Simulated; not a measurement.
Method: DFT PBE, scalar-relativistic, plane waves, PAW. All cells share a 420 eV cutoff and Γ-centred k meshes spaced at most about 0.3 Å⁻¹ (about 0.25 or finer for metals, 2π included). No spin polarisation.

These are static total energies at zero pressure.

Question: Order these relaxed structures of Nb2SiB2 by energy, lowest first, with the energy over the lowest of them.
1. Space group P4/mmm (No. 123), tetragonal, a = 3.893 Å, c = 5.548 Å. Around Nb lie 4 B at 2.33 Å, 1 Nb at 2.57 Å, 1 Nb at 2.98 Å and 4 Si at 3.04 Å; Si is surrounded by 4 B at 1.95 Å and 8 Nb at 3.04 Å; B has 2 Si at 1.95 Å and 4 Nb at 2.33 Å.
2. Space group P-3m1 (No. 164), trigonal, a = 4.068 Å, c = 4.618 Å. Around Nb lie 5 B at 2.28–2.35 Å and 3 Si at 2.63 Å; Si is surrounded by 6 B at 2.61 Å and 6 Nb at 2.63 Å; B is surrounded by 5 Nb at 2.28–2.35 Å and 3 Si at 2.61 Å.

Answer: 2 (0 meV/atom), 1 (601 meV/atom). Counting B or Si atoms around Nb (for each partner element, those within 1.25 times its shortest distance or 1.15 times the sum of covalent radii, where it is the nearest in units of that sum or under 1.3; a plus sign parts groups by distance over the sum of covalent radii): cell 2 has Nb 8; cell 1 has Nb 4+4. Both come from invented guesses. The lowest form computed isn't among them: it has space group I4/mmm (No. 139), 12.5 Å³/atom and lies 121 meV/atom below the best shown. Even the lowest of the cells shown lies +0.08 eV/atom against the elements.

Cells relaxed within their symmetry can be saddle points. Some types were kept out of the candidates beforehand, so the set may lack a known form.
